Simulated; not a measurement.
**ZrS (rocksalt): exact exchange against the cheap answer (a further series)**

Aim: see how the gap and pressure of ZrS (rocksalt) move with the amount and range of exact exchange, and what each run costs.

Method: DFT at several levels, plane waves, PAW.

**1. The starting structure**

Symmetry: Fm-3m, No. 225, cubic system. The conventional cell has a = 5.250 Å, b = 5.250 Å, c = 5.250 Å, α = 90.00°, β = 90.00°, γ = 90.00°. Zr (site symmetry m-3m) is surrounded by 6 S at 2.63 Å. S (site symmetry m-3m) is surrounded by 6 Zr at 2.63 Å.

Structure file:

```cif
data_structure
_symmetry_space_group_name_H-M 'Fm-3m'
_symmetry_Int_Tables_number 225
_cell_length_a 5.2500
_cell_length_b 5.2500
_cell_length_c 5.2500
_cell_angle_alpha 90.000
_cell_angle_beta 90.000
_cell_angle_gamma 90.000
_cell_volume 144.70
loop_
_atom_site_label
_atom_site_type_symbol
_atom_site_symmetry_multiplicity
_atom_site_Wyckoff_symbol
_atom_site_fract_x
_atom_site_fract_y
_atom_site_fract_z
_atom_site_occupancy
Zr1 Zr 4 b 0.50000 0.00000 0.00000 1
S1 S 4 a 0.00000 0.00000 0.00000 1
```

At PBE, an earlier run found -1.78 GPa for this cell of 18.088 Å³/atom (8×8×8 mesh), no gap.

The cell stays fixed from here on.

Levels to run, all on a 6×6×6 mesh: PBE0 + D4; PBE0; PBE0 form (fraction 0.4). Hardware: 4 threads of Arm Neoverse V1, shared host.

An earlier series ran PBE on this mesh: volume 18.088 Å³/atom, pressure -1.32 GPa, no gap.

**2. PBE0 + D4**

input.yaml reads:

```yaml
crystal:
  lattice:
    - [0.0, 2.6250004535, 2.6250004535]
    - [2.6250004535, 0.0, 2.6250004535]
    - [2.6250004535, 2.6250004535, 0.0]
  atoms:
    - { symbol: Zr, position: [0.5, 0.5, 0.5] }
    - { symbol: S, position: [0.0, 0.0, 0.0] }
basis:
  ecutwfc: 420
  ecutrho_ratio: 4
kpoints:
  mp_grid: { grid: [6, 6, 6] }
hamiltonian:
  xc: pbe0
  dispersion: d4
scf:
  occupations: { method: gaussian, width: 0.05 }
  n_extra_bands: 13
output:
  forces: true
  stress: true
  eigenvalues: true
  populations: true
  dos: { projected: true, de: 0.02 }
```

Run with:

```console
> dft run input.yaml --threads 4 --pin off --max-ram 8192MiB --backend cpu --events-out ev --progress --plain --runs-dir out
```

What it wrote, cut to the lines that bear on the results:

```text
Warning: output.stress: scf.convergence.dr2_threshold = 1e-7 eV (the SCF's general default) is looser than the 2e-10 eV advised for a printed stress (1e-10 eV for each atom of the cell: 2). What an SCF threshold leaves in a stress goes as its square root, and in the free energy as the [...]
Warning: output.stress: scf.exx.energy_threshold = 1e-6 eV is looser than the 2e-8 eV advised for a stress under a hybrid functional (1e-8 eV for each atom of the cell: 2). Every SCF of the exchange loop can meet its threshold on dr2 while the loop round them stops early: no threshold on [...]
Warning: RAYON_NUM_THREADS=4 ignored (pool sized by the plan → 4); use --threads N
scf.n_extra_bands = 13 over 9 filled bands (N_el = 18.0): the run solves 22 bands
[...]
Pseudopotentials: kind: paw
Pseudopotential: Zr, paw, valence charge 12, recommended cutoff 420 eV (normal), Zr.paw
Pseudopotential: S, paw, valence charge 6, recommended cutoff 420 eV (normal), S.paw
Functional definition: PBE0
[...]
Crystal: 2 atoms, lattice volume = 36.176 Å³
Basis set: ecut = 420 eV, 725 PW (Γ), exchange–correlation on 50×50×50 points (8 copies of the dense FFT grid, shifted against one another)
Bands: 22, of which v1, the nominal top of the filled ones, is band 9 counted from 1 (8 counted from 0)
Symmetry: 48 space group operations
Space group: Fm-3m (ITA 225), of the structure as read, at distance tolerance 3.3e-5 Å
k-points: 16 of 216
[...]
SCF iter   1: F=—  HF=-5089.265369 eV  |F-HF|=—  |Δ(HF+E_count)|=         —  Δρ=3.20e-3  dr2=4.01e-3  ethr=1.77e-3  ⟨swp⟩=8.6  Hψ=1699  notcnv=0
[...]
Frozen-core exchange: fock
[...]
hybrid outer 1: dexx = +7.002e-3 eV, tail = 3.19e-3 eV
Frozen-core exchange: fock
[...]
SCF 3 stopped early in 4 iterations: F = -5091.927612 eV  dr2 = 6.57e-6
hybrid outer 2: dexx = +1.101e-4 eV, tail = 1.41e-5 eV, Δε = 6.41e-2 eV (about 6.30e-3 eV left of the loop's levels)
Frozen-core exchange: fock
[...]
SCF iter   6: F=-5091.927615 eV  HF=-5091.927615 eV  |F-HF|=4.65e-9  |Δ(HF+E_count)|=   3.30e-7  Δρ=4.49e-6  dr2=7.04e-9  ethr=1.00e-12  ⟨swp⟩=4.4  Hψ=799  notcnv=0
[...]
hybrid outer 3: dexx = +1.310e-7 eV, tail = 1.49e-8 eV, Δε = 3.65e-3 eV (about 2.62e-4 eV left of the loop's levels)
hybrid SCF converged: 3 outer / 16 inner (+7 warm-up), last move |dexx| = 1.31e-7 eV, tail = 1.49e-8 eV
Stability not checked: this state was not tested for a lower state beside it, because the functional holds exact exchange (a hybrid, or Hartree-Fock), whose exchange loop this test does not read (fock_operator; see scf.lower_state_search)
Free energy (F): -5091.927615 eV
Frozen-core exchange: fock
[...]
E sigma→0 (E₀):  -5091.926082 eV
Entropy (-TS):   -0.003066 eV (-1.533 meV/atom)
Fermi energy:    14.873857 eV
[...]
--- Forces (eV/Å), atoms counted from 1 ---
  atom   1  Zr     0.00000000    -0.00000000    -0.00000000
  atom   2  S     -0.00000000     0.00000000    -0.00000000
[...]
--- Stress (GPa, compression-positive) ---
       -7.446935      -0.000000      -0.000000
       -0.000000      -7.446935       0.000000
       -0.000000      -0.000000      -7.446935
  P = ⅓ Tr σ = -7.4469 GPa (-74.469 kbar)
--- Band table (eV; the first three rows and the last of 16) ---
  k-point 0: bands = ["-39.5908", "-16.1479", "-16.1479", "-16.1479", "-3.5765", "10.1236", "10.1236", "10.1236", "12.8526", "12.8526", "12.8526", "14.0958", "14.0958", "17.3104", "22.5319", "28.2302", "28.2302", "28.2302", "32.4584", "32.4584", "32.4584", "32.8339"]
[...]
--- Löwdin populations: 2 sites ---
  site symbol       q [e]
     0     Zr     11.6251
     1      S      6.2079
  spilling = 0.009282 (of n_electrons = 18.000000)
```

It took 11 s on 4 threads of Arm Neoverse V1, shared host; peak memory 1.1 GiB.

Read off: volume 18.088 Å³/atom, pressure -7.45 GPa, a metal on this mesh.

The density of states, summed over windows 1 eV wide (Fermi level at zero):

```csv
from,to,total,Zr 4d,S 3p,Zr 5s
-7,-6,1.94,0.44,1.45,0.00
-6,-5,0.30,0.05,0.25,0.00
-5,-4,0.01,0.01,0.00,0.00
-4,-3,0.14,0.12,0.01,0.00
-3,-2,0.37,0.31,0.04,0.00
-2,-1,0.65,0.54,0.06,0.01
-1,0,0.88,0.71,0.08,0.02
0,1,0.84,0.69,0.06,0.02
1,2,1.96,1.66,0.12,0.04
2,3,2.39,1.94,0.21,0.09
3,4,1.67,0.94,0.17,0.17
4,5,1.21,0.50,0.16,0.12
5,6,0.59,0.10,0.08,0.18
```

Below -7 eV the file holds 3.8 more states, down to its end at -10 eV.

The projection uses the shells of the potentials' files: it has no valence p orbitals on Zr, so such weight is missing from the shares.

**3. PBE0**

input.yaml, as its differences from that of step 2:

```diff
@@ -15,3 +15,2 @@
   xc: pbe0
-  dispersion: d4
 scf:
```

Run with:

```console
> dft run input.yaml --threads 4 --pin off --max-ram 8192MiB --backend cpu --events-out ev --progress --plain --runs-dir out
```

What it wrote, cut to the lines that bear on the results:

```text
Warning: output.stress: scf.convergence.dr2_threshold = 1e-7 eV (the SCF's general default) is looser than the 2e-10 eV advised for a printed stress (1e-10 eV for each atom of the cell: 2). What an SCF threshold leaves in a stress goes as its square root, and in the free energy as the [...]
Warning: output.stress: scf.exx.energy_threshold = 1e-6 eV is looser than the 2e-8 eV advised for a stress under a hybrid functional (1e-8 eV for each atom of the cell: 2). Every SCF of the exchange loop can meet its threshold on dr2 while the loop round them stops early: no threshold on [...]
Warning: RAYON_NUM_THREADS=4 ignored (pool sized by the plan → 4); use --threads N
scf.n_extra_bands = 13 over 9 filled bands (N_el = 18.0): the run solves 22 bands
[...]
[... 4 set-up lines as earlier in the session ...]
[...]
Crystal: 2 atoms, lattice volume = 36.176 Å³
Basis set: ecut = 420 eV, 725 PW (Γ), exchange–correlation on 50×50×50 points (8 copies of the dense FFT grid, shifted against one another)
[...]
hybrid outer 3: dexx = +1.310e-7 eV, tail = 1.49e-8 eV, Δε = 3.65e-3 eV (about 2.62e-4 eV left of the loop's levels)
hybrid SCF converged: 3 outer / 16 inner (+7 warm-up), last move |dexx| = 1.31e-7 eV, tail = 1.49e-8 eV
Stability not checked: this state was not tested for a lower state beside it, because the functional holds exact exchange (a hybrid, or Hartree-Fock), whose exchange loop this test does not read (fock_operator; see scf.lower_state_search)
Free energy (F): -5091.301153 eV
Frozen-core exchange: fock
[...]
E sigma→0 (E₀):  -5091.299620 eV
Entropy (-TS):   -0.003066 eV (-1.533 meV/atom)
Fermi energy:    14.873857 eV
[...]
--- Forces (eV/Å), atoms counted from 1 ---
  atom   1  Zr     0.00000000    -0.00000000     0.00000000
  atom   2  S     -0.00000000     0.00000000     0.00000000
[...]
--- Stress (GPa, compression-positive) ---
       -4.612622      -0.000000      -0.000000
       -0.000000      -4.612622       0.000000
       -0.000000      -0.000000      -4.612622
  P = ⅓ Tr σ = -4.6126 GPa (-46.126 kbar)
--- Band table (eV; the first three rows and the last of 16) ---
[... band rows left out ...]
[...]
--- Löwdin populations: 2 sites ---
  site symbol       q [e]
     0     Zr     11.6251
     1      S      6.2079
  spilling = 0.009282 (of n_electrons = 18.000000)
```

It took 11 s on 4 threads of Arm Neoverse V1, shared host; peak memory 1.1 GiB.

Result: volume 18.088 Å³/atom, pressure -4.61 GPa, a metal on this mesh.

States per cell in windows of 1 eV (zero at the Fermi level), total and by projection:

```csv
from,to,total,Zr 4d,S 3p,Zr 5s
-7,-6,1.94,0.44,1.45,0.00
-6,-5,0.30,0.05,0.25,0.00
-5,-4,0.01,0.01,0.00,0.00
-4,-3,0.14,0.12,0.01,0.00
-3,-2,0.37,0.31,0.04,0.00
-2,-1,0.65,0.54,0.06,0.01
-1,0,0.88,0.71,0.08,0.02
0,1,0.84,0.69,0.06,0.02
1,2,1.96,1.66,0.12,0.04
2,3,2.39,1.94,0.21,0.09
3,4,1.67,0.94,0.17,0.17
4,5,1.21,0.50,0.16,0.12
5,6,0.59,0.10,0.08,0.18
```

Below -7 eV the file holds 3.8 more states, down to its end at -10 eV.

The projection uses the shells of the potentials' files: it has no valence p orbitals on Zr, so such weight is missing from the shares.

(Continued in part 2 of 2.)
